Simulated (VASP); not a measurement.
Runs of VASP 6.6.1 on ThF2. The structure is trigonal, space group P-3m1 (No. 164). Conventional cell: a = 3.369 Å, b = 3.369 Å, c = 6.075 Å, α = 90.00°, β = 90.00°, γ = 120.00°. Th (site symmetry -3m) has 6 F at 2.51 Å as nearest neighbours. Around F (site symmetry 3m) lie 3 Th at 2.51 Å. The cell comes from a database or a generator and needn't be the stable form of this composition.

```tsv
task	cell	cutoff (eV)	gap on the mesh (eV)	pressure (GPa)	largest force (eV/Å)
single point	strain e4 = +0.01, atoms carried along	520	none	0.1	0.05
single point	P-3m1, 19.9 Å³/atom	520	none	(a)	0.02
relaxation of shape and atoms at fixed volume	relaxed at fixed volume	600	none	-0.2	-
single point	P-3m1, 20.03 Å³/atom	520	none	0.1	0.02
```

Alike in all rows: level PBE; potentials or basis VASP PAW PBE potentials, release 64 (Th, F); no spin polarisation; k mesh 12 × 12 × 6; smearing gaussian 0.05 eV.

Task: Estimate the missing entries.

Result: (a) 0.2.

Caveats: spin-orbit coupling is left out, which moves the levels of the heavy elements.

A k mesh can miss the band edges, and the runs leave out spin-orbit coupling on Th.

A gap of «none» marks a metal or a gap under the smearing width.

Wall-clock times with 3 atoms in the input: PBE single point (3 runs), 2.9 to 6.6 min each; PBE cell relaxation, 6.9 min. They ran on one MPI rank of AMD EPYC 9R45 (Zen 5). Launch command: `mpirun -np 1 vasp_std > vasp.out`. The times give a sense of scale, and aren't a controlled comparison. The hosts were shared, so the times are rough.
